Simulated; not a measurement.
# Ba2H6Ru: the cost of one run

Program: an electronic-structure code. Level of theory: DFT PBE, scalar-relativistic, plane waves, PAW. These are calculated values, not measurements.

**1. The system as given**

It takes space group Fm-3m (No. 225, cubic). The conventional cell has a = 8.067 Å, b = 8.067 Å, c = 8.067 Å, α = 90.00°, β = 90.00°, γ = 90.00°. Around Ba (site symmetry -43m) lie 12 H at 2.87 Å. H (site symmetry 4mm) has 1 Ru at 1.73 Å in its first shell of neighbours. Ru (site symmetry m-3m) has 6 H at 1.73 Å in its first shell of neighbours.

As a file:

```cif
data_structure
_symmetry_space_group_name_H-M 'Fm-3m'
_symmetry_Int_Tables_number 225
_cell_length_a 8.0673
_cell_length_b 8.0673
_cell_length_c 8.0673
_cell_angle_alpha 90.000
_cell_angle_beta 90.000
_cell_angle_gamma 90.000
_cell_volume 525.03
loop_
_atom_site_label
_atom_site_type_symbol
_atom_site_symmetry_multiplicity
_atom_site_Wyckoff_symbol
_atom_site_fract_x
_atom_site_fract_y
_atom_site_fract_z
_atom_site_occupancy
Ba1 Ba 8 c 0.25000 0.25000 0.75000 1
H1 H 24 e 0.00000 0.00000 0.78577 1
Ru1 Ru 4 a 0.00000 0.00000 0.00000 1
```

This is candidate A: structure listed in a database for this formula (Fm-3m, No. 225).

(A quick probe on a coarse mesh, which set the mesh and smearing, is not shown.)

**3. Relaxing cell and atoms (candidate A)**

Contents of input.yaml:

```yaml
crystal:
  lattice:
    - [0.0, 4.03365372, 4.03365372]
    - [4.03365372, 0.0, 4.03365372]
    - [4.03365372, 4.03365372, 0.0]
  atoms:
    - { symbol: Ba, position: [0.75, 0.75, 0.75] }
    - { symbol: Ba, position: [0.25, 0.25, 0.25] }
    - { symbol: H, position: [0.78576706, 0.78576706, 0.21423294] }
    - { symbol: H, position: [0.21423294, 0.78576706, 0.21423294] }
    - { symbol: H, position: [0.78576706, 0.21423294, 0.21423294] }
    - { symbol: H, position: [0.21423294, 0.21423294, 0.78576706] }
    - { symbol: H, position: [0.78576706, 0.21423294, 0.78576706] }
    - { symbol: H, position: [0.21423294, 0.78576706, 0.78576706] }
    - { symbol: Ru, position: [0.0, 0.0, 0.0] }
basis:
  ecutwfc: 420
kpoints:
  mp_grid: { grid: [6, 6, 6] }
hamiltonian:
  xc: pbe
scf:
  occupations: { method: gaussian, width: 0.02 }
output:
  forces: true
  stress: true
  eigenvalues: true
relax:
  adjacent_minimum: "off"
  f_tol: 0.01
  max_steps: 80
  cell: { stress_tol: 0.05 }
```

Command:

```bash
dft run input.yaml --threads 1 --pin off --max-ram 2560MiB --backend cpu --events-out ev --progress --plain --runs-dir out
```

Q: Estimate wall time and peak memory on 1 thread of Arm Neoverse V2, shared host.

About 20 s, with a peak of 0.41 GiB.
